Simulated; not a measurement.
Antifluorite Rb₂S, relaxed with r2SCAN, was run under altered settings. All numbers are computed, without spin polarisation but where a row says otherwise.

```
CELL_PARAMETERS angstrom
0.00000 3.88448 3.88448
3.88448 0.00000 3.88448
3.88448 3.88448 0.00000
ATOMIC_POSITIONS crystal
S 0.00000 0.00000 0.00000
Rb 0.25000 0.25000 0.25000
Rb 0.75000 0.75000 0.75000
```

The base run's other keys:
```yaml
kpoints:
  mp_grid: { grid: [4, 4, 4] }
hamiltonian:
  xc: hse06
scf:
  occupations: { method: fixed }
  n_extra_bands: 4
```

It takes 11 iterations with 2277 plane waves at 420 eV and 8 k points, and leaves a mean stress of +0.09 GPa. The gap over this mesh is 2.917 eV.

Outcomes, with energy and stress as changes against the base:

| setting | outcome | ΔF (meV/atom) | Δ mean stress (GPa) | gap on the mesh (eV) | iterations |
| --- | --- | --- | --- | --- | --- |
| PBE hybrid, exx coeff 1.5, omega 0.5 1/Å | refused | – | – | – | – |
| PBE hybrid, exx coeff 0.15, unscreened | converged | – | +0.1 | 2.963 | 10 |
| scf.exx.singularity: none | converged | 0.0 | 0.0 | 2.917 | 11 |
| PBE hybrid, exx coeff 0.35, omega 0.1 1/Å | converged | – | -0.2 | 3.750 | 12 |
| scf.n_extra_bands: 0 | converged | 0.0 | 0.0 | 2.917 | 11 |
| scf.mixing.beta: 0.005 | converged | 0.0 | 0.0 | 2.917 | 16 |

A dash marks a value that wasn't obtained or can't be compared. Stress is positive in compression.

- PBE hybrid, exx coeff 1.5, omega 0.5 1/Å. It is rejected at once. Error: invalid value for `hamiltonian.xc.exx.coeff`: must be finite and in (0, 1]; got 1.5
- PBE hybrid, exx coeff 0.15, unscreened. That is 15 % exact exchange, at all ranges, against HSE06's 25 % screened at 0.208 1/Å. The mean stress moves by +0.1 GPa and the gap on the mesh by +0.046 eV (to 2.963). Totals of different functionals aren't comparable.
- PBE hybrid, exx coeff 0.35, omega 0.1 1/Å. That is 35 % exact exchange, screened with ω = 0.1 1/Å, against HSE06's 25 % screened at 0.208 1/Å. The mean stress moves by -0.2 GPa and the gap on the mesh by +0.833 eV (to 3.750). Totals of different functionals aren't comparable. The program warns that on this mesh the truncation of the exchange isn't bounded, so part of the change can be an error of the mesh.

Within 1 meV an atom, 0.1 GPa and 0.005 eV of the base stay: scf.exx.singularity: none; scf.n_extra_bands: 0; scf.mixing.beta: 0.005.

The program warns that its thresholds are loose for a hybrid's stress.

The meshes of the hybrids are coarse, so their gaps aren't converged to the digits shown.

Timing: 6 of the runs behind this (inputs of 3 atoms) needed 9.6 to 10 s of wall time each (median 10 s), on 4 threads (processor not recorded). Among them: HSE06 single point, 10 s. Launch command: `dft run input.yaml --threads 4 --pin off --max-ram 3686MiB --backend cpu --events-out ev --progress --plain --runs-dir out`. The program was a development build.
